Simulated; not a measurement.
Molecular dynamics on a 1×1×1 supercell (4 atoms) of LuScP2 (ordering on rocksalt), relaxed with r2SCAN. Forces come from PBE: Langevin thermostat and barostat (NPT), 2200 K, steps of 1.5 fs. Spin polarisation is off, nuclei are classical, and the run is far too short for thermal averages. The structure comes from a prototype and may be hypothetical.

```yaml
crystal:
  lattice:
    - [1.9172658547, 1.1069339572, 6.2510727838]
    - [-1.9172658547, 1.1069339572, 6.2510727838]
    - [0.0, -2.2138679147, 6.2510727838]
  atoms:
    - { symbol: Sc, position: [1.0, 0.0, 0.0] }
    - { symbol: Lu, position: [0.5, 0.5, 0.5] }
    - { symbol: P, position: [0.252794275, 0.252794275, 0.252794275] }
    - { symbol: P, position: [0.747205725, 0.747205725, 0.747205725] }
kpoints:
  mp_grid: { grid: [4, 4, 4] }
hamiltonian:
  xc: pbe
scf:
  occupations: { method: fermi_dirac, width: 0.19 }
md:
  ensemble: npt_langevin
  temperature: 2200
  timestep: 1.5
  n_steps: 30
  initial_velocities: maxwell_boltzmann
  seed: 4109
```

Run as `dft run input.yaml --threads 4 --pin off --max-ram 3686MiB --backend cpu --events-out ev --progress --plain --runs-dir out`.

Problem. It ran on 4 threads of Arm Neoverse V2, on a shared host. About how long did it take, and how much host memory at the peak?

Solution. About 72 s, with a peak of 0.48 GiB.

```
step  t (fs)  T (K)  free energy F from step 0 (meV/atom)  kinetic energy (meV/atom)  pressure (GPa)  volume (Å³/atom)  largest force (eV/Å)
   0       0   1650                                   0.0                      213.3            1.28             19.90                  0.07
   1     1.5   1662                                   0.8                      214.8            1.31             19.90                  0.15
   2       3   1612                                   3.6                      208.4            1.34             19.89                  0.33
   3     4.5   1826                                   8.7                      236.0            1.60             19.89                  0.52
   4       6   2008                                  16.5                      259.5            1.92             19.88                  0.73
   5     7.5   2101                                  27.4                      271.6            2.26             19.87                  0.95
   6       9   1958                                  41.0                      253.1            2.51             19.86                  1.16
   7    10.5   1688                                  56.3                      218.2            2.75             19.83                  1.37
   8      12   1671                                  73.3                      216.0            3.27             19.80                  1.56
   9    13.5   1711                                  92.7                      221.2            3.94             19.75                  1.76
  10      15   1659                                 113.8                      214.5            4.59             19.70                  1.95
  11    16.5   1346                                 134.8                      174.0            5.04             19.66                  2.12
  12      18   1053                                 155.1                      136.1            5.45             19.63                  2.27
  13    19.5    992                                 175.4                      128.2            5.97             19.60                  2.43
  14      21    912                                 194.9                      117.9            6.47             19.57                  2.57
  15    22.5    867                                 213.1                      112.0            7.02             19.54                  2.66
  16      24    818                                 229.8                      105.8            7.54             19.50                  2.72
  17    25.5    861                                 244.4                      111.3            8.03             19.47                  2.75
  18      27    810                                 256.0                      104.7            8.36             19.45                  2.74
  19    28.5    656                                 264.2                       84.9            8.52             19.43                  2.74
  20      30    663                                 270.2                       85.7            8.72             19.41                  2.79
  21    31.5    773                                 274.5                       99.9            8.94             19.40                  2.83
  22      33    836                                 276.3                      108.0            9.02             19.40                  2.90
  23    34.5    812                                 274.8                      105.0            8.89             19.41                  2.94
  24      36   1016                                 271.1                      131.3            8.82             19.43                  2.95
  25    37.5   1016                                 264.9                      131.4            8.48             19.46                  2.92
  26      39    893                                 259.7                      115.4            8.08             19.50                  2.90
  27    40.5    903                                 255.6                      116.8            7.84             19.52                  2.85
  28      42   1026                                 249.9                      132.6            7.64             19.55                  2.78
  29    43.5   1023                                 243.5                      132.3            7.31             19.59                  2.69
  30      45   1270                                 237.3                      164.2            7.18             19.62                  2.60
```

The temperature starts at 1650 K, is lowest at step 19 (656 K, 28.5 fs) and ends at 1270 K. The thermostat hasn't had time to restore it. The atoms start on their lattice sites with kinetic energy alone, so much of it first passes into potential energy. The first value is 3/4 of the setting, since velocities are drawn without the motion of the centre of mass and T is counted over all atoms.

Positions (Å) and forces (eV/Å) at step 30:
```
cell (Å): 1.908 1.102 6.222; -1.908 1.102 6.222; 0.000 -2.203 6.222
Sc   2.035   1.012   5.955    -1.368   0.521   1.963
Lu  -0.077   0.054   9.392    -0.633  -0.677  -2.432
P   -0.125  -0.164   4.619     1.317   1.359  -0.175
P   -0.228   0.225  13.790     0.684  -1.203   0.644
```
